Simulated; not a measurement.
Elements on the sites of an ideal hcp lattice, at a guessed lattice constant:

```xyz
12
Lattice="4.5886 2.6492 0.0000 0.0000 5.2985 4.8945 4.5886 -2.6492 4.8945" Properties=species:S:1:pos:R:3 pbc="T T T"
V     6.1182    1.7661    6.1182
V     7.6477    0.8831    3.6709
V     6.1182    3.5323    8.5654
V     4.5886    0.8830    3.6709
Sn    3.0591    1.7662    6.1182
Sn    1.5296    4.4154    6.1182
Sn    4.5886    4.4154    6.1182
Sn    4.5886    6.1815    3.6709
Au    4.5886   -0.8830    6.1182
Au    3.0591    1.7662    1.2236
Au    6.1182    3.5323    3.6709
Au    3.0591    3.5323    3.6709
```

Cell and atoms were relaxed without symmetry on coarser meshes and computed once more. Method: DFT PBE, scalar-relativistic, plane waves, PAW.

Plane waves to 420 eV, a k mesh through Γ of 8×5×5 on the computed 12-atom cell and Gaussian smearing (0.10 eV); no spin polarisation.

The relaxation ran on 3×2×2 (shifted) and then 4×4×3 k points with a smearing of 0.1 eV, from sites shaken by 0.02 Å.

Q: What does the relaxation give?

A: A volume of 19.32 Å³/atom and no gap on the mesh. It lies 0.03 eV/atom above the elements' standard states (static lattices, no corrections for gases). The atoms leave their sites by 0.60 Å (root mean square) and 0.85 Å at most, and the cell stretches by up to 12.1 % at fixed volume, so the lattice hasn't survived.

```yaml
crystal:
  lattice:
    - [4.99292, 2.84532, 0.31390]
    - [0.63775, 5.14824, 4.89103]
    - [4.90913, -2.13300, 5.01482]
  atoms:
    - { symbol: V, position: [0.48356, 0.36104, 0.82355] }
    - { symbol: V, position: [0.89107, 0.03313, 0.70901] }
    - { symbol: V, position: [0.51596, 0.93309, 0.86678] }
    - { symbol: V, position: [0.52320, 0.20618, 0.55488] }
    - { symbol: Sn, position: [0.11991, 0.62868, 0.57782] }
    - { symbol: Sn, position: [0.08510, 0.04274, 0.24804] }
    - { symbol: Sn, position: [0.51836, 0.80948, 0.55035] }
    - { symbol: Sn, position: [0.91407, 0.65709, 0.05393] }
    - { symbol: Au, position: [0.99267, 0.27815, 0.87128] }
    - { symbol: Au, position: [0.59799, 0.08647, 0.16927] }
    - { symbol: Au, position: [0.92975, 0.40437, 0.43964] }
    - { symbol: Au, position: [0.42172, 0.55518, 0.13906] }
```

Spin-orbit coupling is left out, which matters for the bands of heavy elements.

Cost: 2 runs of about 10 core-minutes in all (earlier runs that led there not counted), on Intel Xeon Platinum 8259CL (Skylake/Cascade Lake) (shared hosts).